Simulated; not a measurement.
Runs of the program on GdSe. The structure is cubic, space group F-43m (No. 216). The conventional cell has a = 6.376 Å, b = 6.376 Å, c = 6.376 Å, α = 90.00°, β = 90.00°, γ = 90.00°. Around Gd (site symmetry -43m) lie 4 Se at 2.76 Å. Around Se (site symmetry -43m) lie 4 Gd at 2.76 Å. The cell comes from a database or a generator and needn't be the stable form of this composition.

```tsv
level	spin	U	fixed moment (μB)	cutoff (eV)	gap on the mesh (eV)	pressure (GPa)	moment (μB)
r2SCAN+U	collinear, ferromagnetic start	Gd f U = 2 eV	3	500	-	5.0	3.00
r2SCAN+U	collinear, random start	Gd f U = 7 eV	-	500	none	2.4	7.55
r2SCAN+U	collinear, ferromagnetic start	Gd f U = 7 eV	2	500	-	8.3	2.00
r2SCAN+U	collinear, ferromagnetic start	Gd f U = 7 eV	-	500	none	2.4	7.55
PBEsol+U	collinear, program default start	Gd f U = 2 eV	-	420	none	0.3	(a)
```

Alike in all rows: task single point; potentials or basis built-in PAW; cell as given; k mesh 5 × 5 × 5; smearing gaussian 0.05 eV.

Task: Estimate the missing entries.

Result: (a) 7.23.

Caveats: the magnetic or orbital state may not be the lowest; spin-orbit coupling is left out, which moves the levels of the heavy elements; a cell with one magnetic atom can't hold antiferromagnetic order, which such compounds often take; the PAW data sets come from PBE, with cores solved anew for the run's functional, which leaves a small shift of forces and pressure; the total moment is fixed, so each spin has its own Fermi level (some runs); the thresholds are loose for stress (some runs).

A k mesh can miss the band edges, and the runs leave out spin-orbit coupling on Gd, Se.

A gap of «none» marks a metal or a gap under the smearing width.

Wall time of the runs with 2 atoms in the input: PBEsol+U single point, 5.4 s; r2SCAN+U single point (4 runs), 10 s to 2 min each. They ran on 2 threads of Intel Xeon Platinum 8259CL (Skylake/Cascade Lake). Launch command: `dft run input.yaml --threads 2 --pin off --max-ram 5632MiB --backend cpu --events-out ev --progress --plain --runs-dir out`. This isn't a like-for-like benchmark. The hosts were shared, and the program was a development build.
